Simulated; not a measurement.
Put SiBBr in R3m (No. 160): Si on 3a; B on 3a; Br on 3a. A trial structure of SiBBr was built thus: close-packed metal layers stacked AB, repeated with a shift to C, with sites between them filled layer by layer (elements of the layers in order: Si B).

Method: DFT PBE, scalar-relativistic, plane waves, PAW. Cutoff 420 eV, Γ-centred mesh, Gaussian smearing, no spin polarisation.

Formation energies are uncorrected and refer to the elements' standard structures at the same level. The references include crystalline Br.

Q: Give the relaxed lattice parameters and positions.

A:

Space group R3m:H (No. 160). a = 3.519 Å, b = 3.519 Å, c = 15.247 Å, α = 90.00°, β = 90.00°, γ = 120.00°
```
atom  site  symmetry       x       y       z
  Si    3a        3m  0.0000  0.0000  0.0751
   B    3a        3m  0.3333  0.6667  0.0571
  Br    3a        3m  0.0000  0.0000  0.2389
```

Si has 3 B at 2.05 Å and 1 Br at 2.50 Å; B is surrounded by 3 Si at 2.05 Å and 1 Br at 2.31 Å; Br is surrounded by 1 B at 2.31 Å and 1 Si at 2.50 Å. Another local minimum with the same sites may exist.

Q: Where does its energy lie, and is it a metal?

A: The energy over the elements is +0.20 eV/atom. The gap on the 18×18×18 mesh of the 3-atom cell is 0 eV (a metal). The separate elements lie lower, so it is unstable against them.

The last run used Gaussian smearing of 0.10 eV. The reference form of Br is held partly by dispersion forces, which this level lacks. A structure relaxed within its symmetry needn't be a true minimum. Another cell of SiBBr relaxed alike, in P-3m1, lies 17 meV/atom lower, so this cell isn't the stable form at this level.

Wall times, where recorded: PBE single point (3 atoms), 6.3 s; PBE cell relaxation (3 runs, 3 to 6 atoms), 34 s to 2.6 min each. They ran on one thread of Arm Neoverse V1 or Intel Xeon at 2.8 GHz (Skylake/Cascade Lake). Launch command: `dft run input.yaml --threads 1 --pin off --max-ram 2048MiB --backend cpu --events-out ev --progress --plain --runs-dir out`. This isn't a like-for-like benchmark. The hosts were shared with other jobs. The program was a development build.
